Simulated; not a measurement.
System: BiHO (dumbbells prototype, strained and with displaced atoms), 3 atoms in the cell.

The calculation used a development build, PBE, all-electron LAPW, point nucleus.

k-mesh 2×2×2 shifted by (0.5, 0.5, 0.5) steps; Fermi–Dirac smearing of 0.15 eV; no spin polarisation; no spin–orbit coupling.

```xyz
3
Lattice="-3.2657 0.0014 3.1125 -0.0486 3.0488 3.0653 -3.1968 3.0271 0.0703" Properties=species:S:1:pos:R:3:forces:R:3 pbc="T T T" pressure_GPa=-10.47
Bi   -3.3358    1.8428    2.2176   -0.4582    0.5926    0.5768
O    -6.2137    4.6504    4.9956   -1.4292    1.5517    1.4869
H    -6.8581    5.3122    5.6503    1.8874   -2.1443   -2.0637
```

Forces are in eV/Å.

```yaml
Largest_force: 3.524 eV/Å on H3
```

The k-mesh is coarse, so these values belong to this mesh and can lie far from the converged ones. The elements were drawn onto a prototype; most such cells aren't known phases. Spin–orbit coupling is left out, which matters for 6p elements such as Tl, Pb and Bi.
